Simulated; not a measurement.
The calculation used DFT PBE, scalar-relativistic, plane waves, PAW. All cells share a 420 eV cutoff and Γ-centred k meshes spaced about 0.3 Å⁻¹ or finer (0.25 for metals, 2π included). No spin polarisation in the final relaxations.

All energies are static (0 K, no zero-point motion). All come from trial cells, and lower structures may exist.

Question: These unrelaxed guesses for Zr2Si4GePd are each relaxed within their symmetry. Order them by the energy at which they end, lowest first.
A.

```
Zr Si Ge Pd
1.0
     3.90000    0.00000    0.00000
     0.00000    3.90000    0.00000
     0.00000    0.00000    8.05000
Zr Si Ge Pd
2 4 1 1
Cartesian
  1.9500 1.9500 4.0250
  0.0000 0.0000 0.0000
  0.0000 1.9500 6.0375
  1.9500 0.0000 6.0375
  0.0000 1.9500 2.0125
  1.9500 0.0000 2.0125
  0.0000 0.0000 4.0250
  1.9500 1.9500 0.0000
```

B.

```
Zr Si Ge Pd
1.0
    -3.34374    3.34374    2.89757
     3.34374   -3.34374    2.89757
     3.34374    3.34374   -2.89757
Zr Si Ge Pd
2 4 1 1
Cartesian
  0.0000 3.3437 0.0000
  3.3437 0.0000 0.0000
  -1.1451 1.1451 4.2339
  1.1451 -1.1451 4.2339
  2.1987 2.1987 -1.3363
  1.1451 1.1451 1.5612
  0.0000 0.0000 2.8976
  0.0000 0.0000 0.0000
```

C.

```
Zr Si Ge Pd
1.0
     3.85000    0.00000    0.00000
     0.00000    3.85000    0.00000
     0.00000    0.00000   16.50000
Zr Si Ge Pd
4 8 2 2
Direct
  0.50000 0.00000 0.14300
  0.00000 0.50000 0.85700
  0.50000 0.50000 0.64300
  0.00000 0.00000 0.35700
  0.50000 0.50000 0.00000
  0.00000 0.00000 0.00000
  0.00000 0.50000 0.20700
  0.50000 0.00000 0.79300
  0.50000 0.00000 0.50000
  0.00000 0.50000 0.50000
  0.50000 0.50000 0.29300
  0.00000 0.00000 0.70700
  0.50000 0.50000 0.43300
  0.00000 0.00000 0.56700
  0.50000 0.00000 0.93300
  0.00000 0.50000 0.06700
```

D.

```
Zr Si Ge Pd
1.0
     4.80914    0.00000    0.00000
     0.00000    4.80914    0.00000
     0.00000    0.00000    5.47801
Zr Si Ge Pd
2 4 1 1
Direct
  0.50000 0.50000 0.50000
  0.00000 0.00000 0.50000
  0.00000 0.50000 0.24504
  0.50000 0.00000 0.24504
  0.00000 0.50000 0.75496
  0.50000 0.00000 0.75496
  0.50000 0.50000 0.00000
  0.00000 0.00000 0.00000
```

Answer: C (ends in Pmmn, 0 meV/atom), B (ends in I-42m, 29 meV/atom), A (ends in P4/mmm, 107 meV/atom), D (ends in P4/mmm, 144 meV/atom).

Cells relaxed within their symmetry can be saddle points. Some candidate types were left out of the draw beforehand, so a known form may be missing.

Time and hardware: 8 of the runs behind this (PBE cell relaxation; inputs of 8 to 16 atoms) needed 22 s to 3.2 min of wall time each (median 83 s), on 1 to 4 threads of Intel Xeon Platinum 8259CL (Skylake/Cascade Lake) or Intel Xeon Platinum 8488C (Sapphire Rapids). Launch command of the longest: `dft run input.yaml --threads 1 --pin off --max-ram 2560MiB --backend cpu --events-out ev --progress --plain --runs-dir out`. The hosts were shared, so the times are rough. The program was a development build.
